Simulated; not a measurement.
A run of the program is set up as follows.

The input input.yaml:

```yaml
crystal:
  lattice:
    - [3.17167, 0.0, 0.0]
    - [0.0, 3.17167, 0.0]
    - [0.0, 0.0, 3.17167]
  atoms:
    - { symbol: Ge, position: [0.0, 0.0, 0.0] }
    - { symbol: Pd, position: [0.5, 0.5, 0.5] }
hamiltonian:
  xc: pbe
  pseudopotentials: { kind: paw }
kpoints:
  mp_grid: { grid: [8, 8, 8] }
scf:
  occupations: { method: gaussian, width: 0.016 }
output:
  forces: true
  stress: true
  eigenvalues: true
  write_density: true
  write_potential: true
  elf: true
  volumetric_format: npy
```

Potentials or basis: built-in PAW.

Command:

```console
$ dft run input.yaml --threads 2 --pin off --max-ram 5632MiB --backend cpu --events-out ev --progress --plain --runs-dir out
```

(1) What does it give for the pressure?

(2) Predict the band gap on the k mesh.

Results:

(1) 0.4 GPa.

(2) none (metal or under the smearing width).

Timing: the PBE single point behind this (2 atoms in its input) took 2.1 s (wall time) on 2 threads of Intel Xeon at 2.5 GHz (Skylake/Cascade Lake), with a peak memory of 0.33 GiB. The host was shared with other jobs. The program was a development build.
